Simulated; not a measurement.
Computed with DFT PBE, scalar-relativistic, plane waves, PAW. All cells share a 420 eV cutoff and Γ-centred k meshes spaced about 0.3 Å⁻¹ or finer (0.25 for metals, 2π included). No spin polarisation.

These are static total energies at zero pressure.

Two relaxed structures of Tl₃O:

A.

```cif
data_structure
_symmetry_space_group_name_H-M 'P-62m'
_symmetry_Int_Tables_number 189
_cell_length_a 6.2719
_cell_length_b 6.2719
_cell_length_c 3.5565
_cell_angle_alpha 90.000
_cell_angle_beta 90.000
_cell_angle_gamma 120.000
_cell_volume 121.16
loop_
_atom_site_label
_atom_site_type_symbol
_atom_site_symmetry_multiplicity
_atom_site_Wyckoff_symbol
_atom_site_fract_x
_atom_site_fract_y
_atom_site_fract_z
_atom_site_occupancy
Tl1 Tl 3 f 0.64098 0.64098 0.00000 1
O1 O 1 a 0.00000 0.00000 0.00000 1
```

B.

```cif
data_structure
_symmetry_space_group_name_H-M 'Amm2'
_symmetry_Int_Tables_number 38
_cell_length_a 8.3564
_cell_length_b 5.6130
_cell_length_c 5.8157
_cell_angle_alpha 90.000
_cell_angle_beta 90.000
_cell_angle_gamma 90.000
_cell_volume 272.78
loop_
_atom_site_label
_atom_site_type_symbol
_atom_site_symmetry_multiplicity
_atom_site_Wyckoff_symbol
_atom_site_fract_x
_atom_site_fract_y
_atom_site_fract_z
_atom_site_occupancy
Tl1 Tl 2 b 0.50000 0.50000 0.90712 1
Tl2 Tl 4 c 0.76497 0.50000 0.38171 1
O1 O 2 b 0.50000 0.50000 0.49419 1
```

Question: Which would you expect to be lower, and how large is the difference?

Answer: A is lower, by 9 meV/atom. A has space group P-62m (No. 189), 30.3 Å³/atom and no gap on its mesh; B has space group Amm2 (No. 38), 34.1 Å³/atom and no gap. Counting Tl atoms around O (those within 1.25 times the shortest such distance or 1.15 times the sum of covalent radii; a plus sign parts nearer from farther groups), A has O 3 and B has O 3+2. The denser one is the lower, and pressure would at first widen the difference. In A, Tl has 1 O at 2.25 Å; O is surrounded by 3 Tl at 2.25 Å. In B, Tl on a site of symmetry mm2 is surrounded by 1 O at 2.40 Å and 2 O at 2.85 Å; Tl on a site of symmetry m is surrounded by 1 O at 2.31 Å; around O lie 3 Tl at 2.31–2.40 Å and 2 Tl at 2.85 Å. Both come from trial cells of a structure search, whose lowest cell (C2/m, 27.0 Å³/atom) lies 111 meV/atom below the lower of the two.

For metals, differences of a few meV/atom aren't resolved. These runs have no spin–orbit coupling, which can matter for Tl. In P-62m, Amm2 an odd number of electrons in the primitive cell allows no gap without spin; a larger cell or a magnetic state could open one. With atoms moved at random, A (by 90 meV/atom) fell into a lower structure. B had no clear such test and can be a saddle point. Some types were kept out of the candidates beforehand, so the set may lack a known form.

Time and hardware: 3 of the runs behind this (PBE cell relaxation; inputs of 4 atoms) took 2.2 to 5.8 min of wall time each, on one thread of Intel Xeon at 2.7 GHz. Launch command: `dft run input.yaml --threads 1 --pin off --max-ram 2560MiB --backend cpu --events-out ev --progress --plain --runs-dir out`. The hosts were shared, and the program was a development build.
